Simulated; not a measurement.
# Energy, volume and coordination in Y3F2

The calculation used DFT PBE, scalar-relativistic, plane waves, PAW. Settings: cutoff 420 eV, Γ-centred meshes spaced at most about 0.3 Å⁻¹, and about 0.25 Å⁻¹ or finer for metals (2π included), Gaussian smearing. No spin polarisation.

All energies are static (0 K, no zero-point motion). Rows are sorted by volume; energies count from the lowest form computed. Coordination counts F atoms around Y (those within 1.25 times the shortest such distance or 1.15 times the sum of covalent radii, 1.27 where that leaves under three; the shortest distance is added where it exceeds 1.18 times the sum of covalent radii; a slash parts the counts of unlike sites).

| row | form | source | atoms | coordination | V (Å³/atom) | gap on mesh (eV) | ΔE (meV/atom) |
| --- | --- | --- | --- | --- | --- | --- | --- |
| 1 | anti-tetradymite type, R-3m | invented | 5 | Y 3/6 | 20.6 | 0 | 318 |
| 2 | R-3m | invented | 5 | Y 2 from 4.1 Å/4 | 22.4 | 0 | 102 |
| 3 | P-3m1 | invented | 5 | Y 4/6 from 4.6 Å | 22.5 | 0 | ? |
| 4 | I4/mmm | invented | 5 | Y 4/8 from 4.6 Å | 22.7 | 0 | 0 |
| 5 | P6_3/mmc | invented | 10 | Y 2/3 | 23.3 | 0 | 119 |

The cell of row 3:

```cif
data_structure
_symmetry_space_group_name_H-M 'P-3m1'
_symmetry_Int_Tables_number 164
_cell_length_a 3.7043
_cell_length_b 3.7043
_cell_length_c 9.4466
_cell_angle_alpha 90.000
_cell_angle_beta 90.000
_cell_angle_gamma 120.000
_cell_volume 112.26
loop_
_atom_site_label
_atom_site_type_symbol
_atom_site_symmetry_multiplicity
_atom_site_Wyckoff_symbol
_atom_site_fract_x
_atom_site_fract_y
_atom_site_fract_z
_atom_site_occupancy
Y1 Y 2 d 0.66667 0.33333 0.69336 1
Y2 Y 1 a 0.00000 0.00000 0.00000 1
F1 F 2 d 0.66667 0.33333 0.42616 1
```

Question: Estimate the missing energy, and say where the row ranks.

Answer: 65 meV/atom, which puts it above row 4 and below row 2. Counting F atoms around Y, row 3 has Y 4/6 from 4.6 Å and the lowest form (row 4) has Y 4/8 from 4.6 Å.

An observed structure of this formula, if there is one, may be missing.

In I4/mmm, P-3m1, R-3m at 22.4 Å³/atom, R-3m at 20.6 Å³/atom an odd number of electrons in the primitive cell allows no gap without spin; a larger cell or a magnetic state could open one. A magnetic state wasn't ruled out in cells without spin, among them I4/mmm, P-3m1, R-3m at 22.4 Å³/atom, R-3m at 20.6 Å³/atom. Cells relaxed within their symmetry can be saddle points. Some types were kept out of the candidates beforehand, so the set may lack a known form.

The three lowest forms, counting the estimated 65 meV/atom for P-3m1, all contain yttrium with no fluorine within bonding distance, whereas in the two highest every yttrium binds fluorine. Fluoride can take up only a minority of the valence electrons in so metal-rich a compound. Separating metallic from fluoride-bearing layers, as the P-3m1 cell does, probably preserves Y–Y bonding through the remaining d and s electrons. The preference is not sharp, since P6_3/mmc lies only just above R-3m at 102 meV/atom. The anti-tetradymite type probably pays an extra penalty for placing small fluoride ions in octahedral holes, where Y–F contacts are stretched. Density does not set the order: the densest form is the highest, but the most open is not the lowest. The zero gap of P6_3/mmc, whose even electron count would permit a gap, fits metallic bonding by the excess electrons. The ranking does not show that Y3F2 can exist, because decomposition into yttrium metal and the very stable trifluoride was not tested.
